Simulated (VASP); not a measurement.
The system is RuF5.

```xyz
12
Lattice="5.6000 0.0000 0.0000 -2.8000 4.8497 0.0000 0.0000 0.0000 6.2000" Properties=species:S:1:pos:R:3 pbc="T T T"
Ru    0.0000    3.2332    1.5500
Ru    2.8000    1.6166    4.6500
F     1.5568    4.1320    1.5500
F    -1.5568    4.1320    1.5500
F     0.0000    1.4355    1.5500
F     0.0000    3.2332    3.3480
F     0.0000    3.2332    5.9520
F     2.8000    3.4142    4.6500
F     4.3568    0.7178    4.6500
F     1.2432    0.7178    4.6500
F     2.8000    1.6166    2.8520
F     2.8000    1.6166    0.2480
```

The cell was built by a generator and needn't be a form met in nature.

* Program: VASP 6.6.1
* Task: relaxation of cell and atoms
* Functional: PBE
* Potentials or basis: VASP PAW PBE potentials, release 64 (Ru_pv, F)
* Cutoff: 520 eV
* k mesh: 3 × 3 × 3
* Occupations: gaussian, width 0.15 eV
* Spin: no spin polarisation

At the start: pressure 11.0 GPa; volume 14.03 Å³/atom.

Where does the relaxation end?

Over 15 steps the energy falls by 83.2 meV/atom and the volume is 15.88 Å³/atom (+13.2 %); space group P6_3/mmc (No. 194, to 0.05 Å).

The path:
```tsv
step	energy change (eV)	largest force (eV/Å)	pressure (GPa)	volume (Å³)
1	0.0000	3.7292	11.03	168.38
2	1.4630	3.0293	-9.86	192.36
3	-0.8656	0.6700	-0.61	176.18
4	-0.8828	0.4018	0.21	175.32
5	-0.8843	0.3811	0.73	174.97
6	-0.9174	0.1954	1.83	176.63
7	-0.9204	0.3202	2.36	177.58
8	-0.9342	0.2944	2.27	178.76
9	-0.9668	0.2542	1.58	182.34
10	-0.9955	0.1649	0.37	189.62
11	-0.9960	0.1388	0.34	190.72
12	-0.9931	0.1095	-0.23	192.93
13	-0.9956	0.1245	-0.22	191.48
14	-0.9959	0.1366	-0.06	190.99
15	-0.9980	0.0451	-0.14	190.60
```

Final structure:
```yaml
crystal:
  lattice:
    - [5.79027, 0.00000, 0.00000]
    - [-2.89514, 5.01452, 0.00000]
    - [0.00000, 0.00000, 6.56456]
  atoms:
    - { symbol: Ru, position: [0.33333, 0.66667, 0.25000] }
    - { symbol: Ru, position: [0.66667, 0.33333, 0.75000] }
    - { symbol: F, position: [0.69104, 0.84552, 0.25000] }
    - { symbol: F, position: [0.15448, 0.84552, 0.25000] }
    - { symbol: F, position: [0.15448, 0.30896, 0.25000] }
    - { symbol: F, position: [0.33333, 0.66667, 0.54216] }
    - { symbol: F, position: [0.33333, 0.66667, 0.95784] }
    - { symbol: F, position: [0.84552, 0.69104, 0.75000] }
    - { symbol: F, position: [0.84552, 0.15448, 0.75000] }
    - { symbol: F, position: [0.30896, 0.15448, 0.75000] }
    - { symbol: F, position: [0.66667, 0.33333, 0.45784] }
    - { symbol: F, position: [0.66667, 0.33333, 0.04216] }
```

Caveat: the k mesh is coarse (spacing up to 0.43 Å⁻¹), so the values aren't converged; the relaxation stopped at a loose force limit of 0.08 eV/Å, so its end isn't a converged minimum.

Timing: the PBE cell relaxation behind this (12 atoms in its input) took 5.9 min on one MPI rank of Intel Xeon Platinum 8375C (Ice Lake). The command was `mpirun -np 1 vasp_std > vasp.out`. The host was shared with other jobs.
